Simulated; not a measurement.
Elements on the sites of an ideal zinc blende lattice, at a guessed lattice constant:

```
Si Cu Zn Se
1.0
     2.80477    2.80477    5.60954
    -2.80477   -2.80477    5.60954
     8.41430   -5.60954    2.80477
Si Cu Zn Se
1 2 7 10
Direct
  0.70000 0.50000 0.60000
  0.00000 0.00000 0.00000
  0.40000 0.00000 0.20000
  0.20000 0.00000 0.60000
  0.10000 0.50000 0.80000
  0.60000 0.00000 0.80000
  0.30000 0.50000 0.40000
  0.80000 0.00000 0.40000
  0.50000 0.50000 0.00000
  0.90000 0.50000 0.20000
  0.57500 0.87500 0.60000
  0.47500 0.37500 0.80000
  0.97500 0.87500 0.80000
  0.37500 0.87500 0.00000
  0.77500 0.87500 0.20000
  0.67500 0.37500 0.40000
  0.17500 0.87500 0.40000
  0.07500 0.37500 0.60000
  0.87500 0.37500 0.00000
  0.27500 0.37500 0.20000
```

Cell and atoms were relaxed without symmetry on coarser meshes and computed once more. The calculation used DFT PBE, scalar-relativistic, plane waves, PAW.

Plane waves to 420 eV, a k mesh through Γ of 5×5×4 on the computed 20-atom cell and Gaussian smearing (0.10 eV); no spin polarisation.

The relaxation ran on 2×2×2 (shifted) and then 3×3×2 k points with a smearing of 0.1 eV, from sites shaken by 0.02 Å.

Q: What does the relaxation give?

A: A volume of 23.33 Å³/atom and no gap on the mesh. It lies 0.53 eV/atom below the elements' standard states (static lattices, no corrections for gases). The atoms leave their sites by 0.16 Å (root mean square) and 0.27 Å at most, and the cell stretches by up to 0.5 % at fixed volume.

```
CELL_PARAMETERS angstrom
2.86022 2.86075 5.68957
-2.85921 -2.85884 5.68809
8.60009 -5.73979 2.84423
ATOMIC_POSITIONS crystal
Si 0.69191 0.49048 0.59950
Cu 0.00032 0.00005 0.00828
Cu 0.40912 0.99993 0.19066
Zn 0.17840 0.97730 0.59957
Zn 0.07890 0.51432 0.80741
Zn 0.61053 0.97544 0.80660
Zn 0.28688 0.51437 0.39140
Zn 0.81786 0.97613 0.39227
Zn 0.51100 0.52407 0.01115
Zn 0.92333 0.52456 0.18718
Se 0.57680 0.84825 0.59943
Se 0.48255 0.37237 0.78878
Se 0.97614 0.88151 0.80905
Se 0.36694 0.88778 0.00082
Se 0.76821 0.88804 0.19826
Se 0.67186 0.37261 0.41020
Se 0.18588 0.88150 0.39000
Se 0.05131 0.37653 0.59944
Se 0.88555 0.36784 0.00337
Se 0.28959 0.36774 0.19549
```

Cost: 2 runs of about 29 core-minutes in all (earlier runs that led there not counted), on Arm Neoverse V1 (shared hosts).